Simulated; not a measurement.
## How far is PAW off for RbAu?

```
CELL_PARAMETERS angstrom
2.45404 -1.41684 4.03878
0.00000 2.83368 4.03878
-2.45404 -1.41684 4.03878
ATOMIC_POSITIONS crystal
Au 0.00000 0.00000 0.00000
Rb 0.50000 0.50000 0.50000
```

Atom numbers follow the list: Au1, Rb2.

The conventional cell has a = 4.908 Å, b = 4.908 Å, c = 12.116 Å, α = 90.00°, β = 90.00°, γ = 120.00°. Around Au (atom 1) lie 6 Rb at 3.48 Å. Rb (atom 2) is surrounded by 6 Au at 3.48 Å.

The cell was built from the L11 type and relaxed in the same program, and has space group R-3m; it needn't be a known or the stable phase.

No spin–orbit coupling, which matters for the heavy atoms here.

Levels of theory: DFT, r2SCAN, PAW with the program's default frozen-core files, scalar-relativistic; DFT, r2SCAN, all-electron PAW with datasets made for the crystal, scalar-relativistic; DFT, r2SCAN, all-electron LAPW, scalar-relativistic.

For PAW: a Γ-centred 12×12×12 k mesh, Fermi–Dirac smearing of 0.05 eV, cutoff 500 eV, no spin polarisation; the PAW files were made with PBE, and the program remakes their frozen cores for this functional. The crystal-made all-electron datasets (AE datasets) take a cutoff of 240 eV at this cell. LAPW targets a basis error of 1 meV/atom. The runs share mesh, smearing and spin set-up. Plane-wave (PAW) pressures include the program's estimate of the Pulay term.

Stress and pressure are positive in compression.

No spin–orbit coupling: at heavy atoms the gradients can be off by tens of per cent for that reason.

Levels count from the top of the valence band.

```tsv
quantity	PAW	AE datasets	LAPW
pressure (GPa)	-0.01	-0.01	-0.01
band gap (eV)	2.477	2.477	2.477
highest filled level at Γ (eV)	-1.267	-1.265	-1.264
lowest empty level at Γ (eV)	7.793	7.794	7.795
highest filled level at S2 (eV)	-0.183	-0.184	-0.184
lowest empty level at S2 (eV)	3.982	3.982	3.982
field gradient Vzz at Au1 (10²¹ V/m²)	0.17	0.17	–
field gradient Vzz at Rb2 (10²¹ V/m²)	-0.12	-0.11	–
```

PAW's pressure differs from the LAPW value by about 0.01 GPa or less.

Timing: 3 timed runs behind this (inputs of 2 atoms) needed 1.7 to 3.5 min of wall time each, on one thread of Intel Xeon at 2.5 GHz (Skylake/Cascade Lake). Launch command: `dft run input.yaml --threads 1 --pin off --max-ram 2048MiB --backend cpu --events-out ev --progress --plain --runs-dir out`. The hosts were shared, and the program was a development build.
